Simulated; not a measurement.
**LaBi: relaxation of cell and atoms**

Theory: DFT, PBE, PAW with the program's default frozen-core files, scalar-relativistic.

Command: `dft run input.yaml --threads 1 --pin off --max-ram 2048MiB --backend cpu --events-out ev --progress --plain --runs-dir out` The run took 9.2 s on 1 thread of Intel(R) Xeon(R) 6975P-C (Granite Rapids), with other jobs on the host, peak memory 0.46 GiB.

```yaml
crystal:
  lattice:
    - [0.0, 3.2195088072, 3.2195088072]
    - [3.2195088072, 0.0, 3.2195088072]
    - [3.2195088072, 3.2195088072, 0.0]
  atoms:
    - { symbol: La, position: [0.0, 0.0, 0.0] }
    - { symbol: Bi, position: [0.5, 0.5, 0.5] }
kpoints:
  mp_grid: { grid: [11, 11, 11] }
scf:
  occupations: { method: fermi_dirac, width: 0.05 }
hamiltonian:
  xc: pbe
  pseudopotentials: { kind: paw }
output:
  forces: true
  stress: true
relax:
  f_tol: 0.005
  max_steps: 80
  cell: {}
```

No spin–orbit coupling, which matters for the heavy atoms here.

The cell is built from the rocksalt type as a first guess.

The cutoff is 420 eV; energies and pressures of the walk include the program's estimate of the Pulay term.

Each frame lists the cell vectors (Å), then Cartesian positions (Å); symmetry keeps all forces zero. Free energies count from the first step, -18648.6565 eV.

The walk took 5 evaluations in all; steps that aren't listed are left out.

Step 1: E = 0.0 meV, P = 5.96 GPa

```
cell 0.0000 3.2195 3.2195 3.2195 0.0000 3.2195 3.2195 3.2195 0.0000
La    0.0000    0.0000    0.0000
Bi    3.2195    3.2195    3.2195
```

Step 2:

```
cell 0.0000 3.3788 3.3788 3.3788 0.0000 3.3788 3.3788 3.3788 0.0000
La    0.0000    0.0000    0.0000
Bi    3.3788    3.3788    3.3788
```

Step 3: E = -120.2 meV, P = -0.31 GPa

```
cell 0.0000 3.3377 3.3377 3.3377 0.0000 3.3377 3.3377 3.3377 0.0000
La    0.0000    0.0000    0.0000
Bi    3.3377    3.3377    3.3377
```

(1) Give the energy, pressure of step 2.

(2) How does the relaxation end?

## Answers

(1) E = -100.5 meV, P = -1.88 GPa
```
La    0.0000    0.0000    0.0000
Bi    3.3788    3.3788    3.3788
```

(2) It converges, with a = 6.660 Å, b = 6.660 Å, c = 6.660 Å, α = 90.00°, β = 90.00°, γ = 90.00° (conventional cell, space group Fm-3m). The last solve (on a basis chosen afresh for the final cell, so its energy is not quite comparable) gives E = -121.3 meV, P = 0.02 GPa:
```
cell 0.0000 3.3298 3.3298 3.3298 0.0000 3.3298 3.3298 3.3298 0.0000
La    0.0000    0.0000    0.0000
Bi    3.3298    3.3298    3.3298
```
